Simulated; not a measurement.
The calculation used DFT PBE, scalar-relativistic, plane waves, PAW. All cells share a 420 eV cutoff and Γ-centred k meshes spaced at most about 0.3 Å⁻¹ (about 0.25 or finer for metals, 2π included). No spin polarisation.

Each guess is relaxed in cell and atoms at zero pressure, on a coarse mesh first where it starts far from rest and then on a converged one. The steps can't lower the symmetry of the start, but it can rise. Energies are static (0 K, no zero-point motion).

Two unrelaxed guesses for Be2CdS3:

A.

```
CELL_PARAMETERS angstrom
3.99827 0.00000 0.00000
-1.99913 3.46260 0.00000
0.00000 0.00000 9.13732
ATOMIC_POSITIONS crystal
Be 0.33333 0.66667 0.23912
Be 0.33333 0.66667 0.76088
Cd 0.66667 0.33333 0.00000
S 0.66667 0.33333 0.50000
S 0.00000 0.00000 0.00000
S 0.00000 0.00000 0.50000
```

B.

```
CELL_PARAMETERS angstrom
5.02872 0.00000 0.00000
-2.51436 4.35500 0.00000
0.00000 0.00000 5.01527
ATOMIC_POSITIONS crystal
Be 0.66667 0.33333 0.00000
Be 0.66667 0.33333 0.50000
Cd 0.00000 0.00000 0.00000
S 0.14760 0.85240 0.50000
S 0.14760 0.29519 0.50000
S 0.70481 0.85240 0.50000
```

Question: Do they relax into the same structure? If not, which is lower?

Answer: No. A ends lower, by 21 meV/atom. A: P-6m2 at 21.1 Å³/atom → P-6m2 at 18.7 Å³/atom; B: P-6m2 at 18.3 Å³/atom → P-6m2 at 18.9 Å³/atom. Counting S atoms around Be and Cd (those within 1.25 times the shortest such distance or 1.15 times the sum of covalent radii; the shortest distance is added where it is long for a bond; a slash parts the counts of unlike sites), the end of A has Be 6 from 2.7 Å, Cd 3 and the end of B has Be 6 from 2.8 Å/12 from 3.5 Å, Cd 6. End of A. Conventional cell: a = 4.290 Å, c = 7.027 Å. Be is surrounded by 1 Be at 2.04 Å and 6 S at 2.68 Å; around Cd lie 3 S at 2.48 Å; S on its first site has 3 S at 2.48 Å and 6 Be at 2.68 Å; 2 more sites not described. End of B. Conventional cell: a = 5.595 Å, c = 4.175 Å. Around Be on its first site lie 2 Be at 2.09 Å and 3 Cd at 3.23 Å; Cd has 6 S at 2.74 Å and 3 Be at 3.23 Å; around S lie 2 S at 2.51 Å, 2 Cd at 2.74 Å, 2 Be at 2.80 Å and 2 S at 3.09 Å; 1 more site not described.

Ends held by symmetry can be saddle points. Neither end is the lowest form computed: that has Be and Cd ordered on wurtzite sites, space group Cmc2_1 (No. 36) and lies 1.61 eV/atom below the better end. Even the lowest of the cells shown lies +0.71 eV/atom against the elements. For metals, differences of a few meV/atom aren't resolved. Weakly bound directions are ill-defined at this level, which has no dispersion term (P-6m2 at 18.7 Å³/atom), and this can change margins and order among such cells. Some types were kept out of the candidates beforehand, so the set may lack a known form.
